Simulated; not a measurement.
# ZrSi: frozen-core PAW against all-electron methods

```
Zr Si
1.0
     0.00000    2.69847    2.69847
     2.69847    0.00000    2.69847
     2.69847    2.69847    0.00000
Zr Si
1 1
Direct
  0.00000 0.00000 0.00000
  0.50000 0.50000 0.50000
```

Atom numbers follow the list: Zr1, Si2.

Conventional cell: a = 5.397 Å, b = 5.397 Å, c = 5.397 Å, α = 90.00°, β = 90.00°, γ = 90.00°. Zr (atom 1) has 6 Si at 2.70 Å as nearest neighbours. Si (atom 2) is surrounded by 6 Zr at 2.70 Å.

The structure comes from a relaxation in the same program, started in the rocksalt type, and has space group Fm-3m. Whether it is a known phase or the ground state wasn't checked.

Methods: DFT, PBE, PAW with the program's default frozen-core files, scalar-relativistic; DFT, PBE, all-electron PAW with datasets made for the crystal, scalar-relativistic; DFT, PBE, all-electron LAPW, scalar-relativistic.

For PAW: a Γ-centred 11×11×11 k mesh, Fermi–Dirac smearing of 0.03 eV, cutoff 420 eV, no spin polarisation. The crystal-made all-electron datasets (AE datasets) take a cutoff of 220 eV at this cell. LAPW targets a basis error of 0.5 meV/atom. The runs share mesh, smearing and spin set-up. Plane-wave (PAW) pressures include the program's estimate of the Pulay term.

Stress and pressure are positive in compression.

Levels count from the Fermi level.

```csv
quantity,PAW,AE datasets,LAPW
pressure (GPa),-0.04,-0.05,-0.05
highest filled level at Γ (eV),-9.546,-9.547,-9.547
lowest empty level at Γ (eV),0.068,0.069,0.069
highest filled level at K (eV),-1.155,-1.156,-1.156
lowest empty level at K (eV),0.805,0.805,0.805
highest filled level at X (eV),-1.867,-1.866,-1.866
lowest empty level at X (eV),0.363,0.361,0.361
```

PAW's pressure differs from the LAPW value by about 0.01 GPa or less.

Time and hardware: 3 timed runs behind this (inputs of 2 atoms) took 5.8 to 12 s of wall time each, on one thread (processor not recorded). The program was a development build.
